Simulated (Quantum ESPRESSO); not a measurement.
Here is a Quantum ESPRESSO 7.5 calculation.

File pw.in:

```
&CONTROL
  calculation = 'scf'
  prefix = 'pwscf'
  outdir = './tmp'
  pseudo_dir = './pseudo'
  tprnfor = .true.
  tstress = .true.
  disk_io = 'nowf'
/
&SYSTEM
  ibrav = 0
  nat = 2
  ntyp = 2
  ecutwfc = 70
  nbnd = 13
  occupations = 'smearing'
  smearing = 'fd'
  degauss = 0.00367493
/
&ELECTRONS
  conv_thr = 4d-10
  electron_maxstep = 120
  mixing_beta = 0.5
/
ATOMIC_SPECIES
Zr    91.2240 Zr_ONCV_PBE-1.2.upf
B     10.8100 B_ONCV_PBE-1.2.upf
CELL_PARAMETERS angstrom
   3.3062878900    0.0000000000    0.0000000000
   0.0000000000    3.3548418900    0.0000000000
   0.0000000000    0.0000000000    2.9433425900
ATOMIC_POSITIONS crystal
Zr     0.0000000000    0.5000000000    0.1430201400
B      0.5000000000    0.0000000000    0.7684669200
K_POINTS automatic
5 5 5 0 0 0
```

Potentials or basis: SG15 PBE 1.2.

Command:

```console
$ OMP_NUM_THREADS=1 mpirun -n 2 pw.x -nk 2 -in pw.in > pw.out
```

Problem. Estimate the pressure.

Solution. -16.4 GPa.

Problem. Predict the largest force.

Solution. 0.258 eV/Å.

Forces on the atoms (eV/Å):
```
Zr   0.000  0.000  0.258
B    0.000  0.000 -0.258
```

Caveat: the k mesh is coarse (spacing up to 0.43 Å⁻¹), so the values aren't converged; so large a pressure means that the cell lies far from this level's equilibrium, or that cutoff or potentials fall short.

Timing: the PBE single point behind this (2 atoms in its input) took 4.9 s of wall time on 2 MPI ranks of Arm Neoverse V2. The host was shared with other jobs.
